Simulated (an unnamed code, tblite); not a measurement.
## A script for CaClF (GFN2-xTB)

These are simulated results from tblite 0.8.0, not measurements. The cell was built from a prototype and was relaxed with r2SCAN in plane waves (unnamed code). It may be hypothetical. It is a single sheet, repeated along a and b, with vacuum along c. All runs are without spin polarisation.

The sheet's in-plane cell has a = 3.776 Å, b = 3.776 Å (γ = 120.0°), and its outermost atoms lie 2.42 Å apart along the normal. Ca has 3 F at 2.34 Å and 3 Cl at 2.68 Å; F has 3 Ca at 2.34 Å; Cl has 3 Ca at 2.68 Å.

tblite solves periodic systems at the zone centre alone, so the script builds a cluster of 3×3×1 conventional cells (27 atoms), which folds in a coarse mesh of k points.

run.py reads:

```python
import json
from ase import Atoms
from ase.build import make_supercell
from ase.units import Bohr, GPa, Hartree
from tblite.interface import Calculator

atoms = Atoms(['Ca', 'F', 'Cl'],
              cell=[[3.77648839, 0.0, 0.0], [-1.88824419, 3.27053488, 0.0], [0.0, 0.0, 29.53851658]],
              scaled_positions=[[0.0, 0.0, 0.312708083], [0.333333333, 0.666666667, 0.341583463], [0.666666667, 0.333333333, 0.259769252]],
              pbc=True)
cluster = make_supercell(atoms, [[3, 0, 0], [0, 3, 0], [0, 0, 1]])
calc = Calculator('GFN2-xTB', cluster.numbers, cluster.positions / Bohr, lattice=cluster.cell[:] / Bohr, periodic=cluster.pbc)
calc.set('temperature', 0.02 / Hartree)
calc.set('max-iter', 150)
res = calc.singlepoint()
levels = res.get('orbital-energies') * Hartree
nv = round(res.get('orbital-occupations').sum() / 2)
cells = len(cluster) // len(atoms)
out = {'energy_per_cell': res.get('energy') * Hartree / cells, 'homo': levels[nv - 1], 'lumo': levels[nv],
       'stress': (-res.get('virial') * Hartree / cluster.get_volume() / GPa).tolist(), 'charges': res.get('charges')[:len(atoms)].tolist(), 'electrons': 2 * nv / cells}
json.dump(out, open('results.json', 'w'))
for key, value in out.items():
    print(key, value)
```

Command: `python run.py`.

The log:

```
------------------------------------------------------------
  cycle        total energy    energy error   density error
------------------------------------------------------------
      1     -86.67717147521  -8.6693905E+01   4.9317213E-01
      2     -88.48670368551  -1.8095322E+00   5.6105376E-01
      3     -88.72651367151  -2.3980999E-01   5.5922136E-01
      4     -87.38961676911   1.3368969E+00   6.5135835E-01
      5     -88.25437952706  -8.6476276E-01   8.8420177E-01
      6     -88.84678137036  -5.9240184E-01   6.3400503E-01
      7     -89.69842732202  -8.5164595E-01   9.3553758E-02
      8     -89.68682702588   1.1600296E-02   9.4865376E-02
      9     -89.70494641673  -1.8119391E-02   4.5820884E-02
     10     -89.70861774050  -3.6713238E-03   2.2422293E-02
     11     -89.70954254456  -9.2480406E-04   8.7603386E-03
     12     -89.70946944370   7.3100853E-05   9.7071520E-03
     13     -89.70954503391  -7.5590213E-05   7.2409656E-03
     14     -89.70962714626  -8.2112350E-05   3.5860906E-04
     15     -89.70960816905   1.8977212E-05   3.0049486E-03
     16     -89.70961403628  -5.8672318E-06   2.4826352E-03
     17     -89.70962783508  -1.3798797E-05   1.8538506E-04
     18     -89.70962767827   1.5681171E-07   2.5002196E-04
     19     -89.70962787012  -1.9185092E-07   4.7483211E-05
     20     -89.70962786839   1.7284378E-09   4.3774309E-05
     21     -89.70962787333  -4.9416684E-09   5.4421732E-06
------------------------------------------------------------

energy_per_cell -271.23592379595885
homo -12.595206582188268
lumo -9.085989081605362
stress [[-0.26688785119948755, -1.5472111748306748e-05, -6.351674081654262e-09], [-1.5472111748286728e-05, -0.2669059815076019, -6.965260509817901e-08], [-6.351674075627372e-09, -6.96526051149032e-08, -0.4215067540955606]]
charges [0.7003947861888826, -0.44656680422081374, -0.25382855858650993]
electrons 16.0
```

The cycle table is in hartree for the whole cluster, and the lines after it are in eV (the energy for one cell). The printed stress is in GPa and positive in compression, and the pressure is its mean diagonal, here averaged over the vacuum too.

GFN2-xTB gives a gap of 3.51 eV. On the same cell, plane-wave PBE (unnamed code, 12×12×1 k points and the special points) gives a gap of 4.93 eV and r2SCAN a gap of 5.64 eV; on shared hosts these took about 16 and 41 core-seconds on the 3-atom cell. Semilocal gaps usually lie below measured ones. xTB was fitted to molecules, so gaps, charges and pressures of solids can be far off, and the gap also depends on the size of the cluster.

xTB was fitted mostly to molecules, and a small cluster samples few k points, so gaps, pressures and kinks along a curve can be far from a solid's.
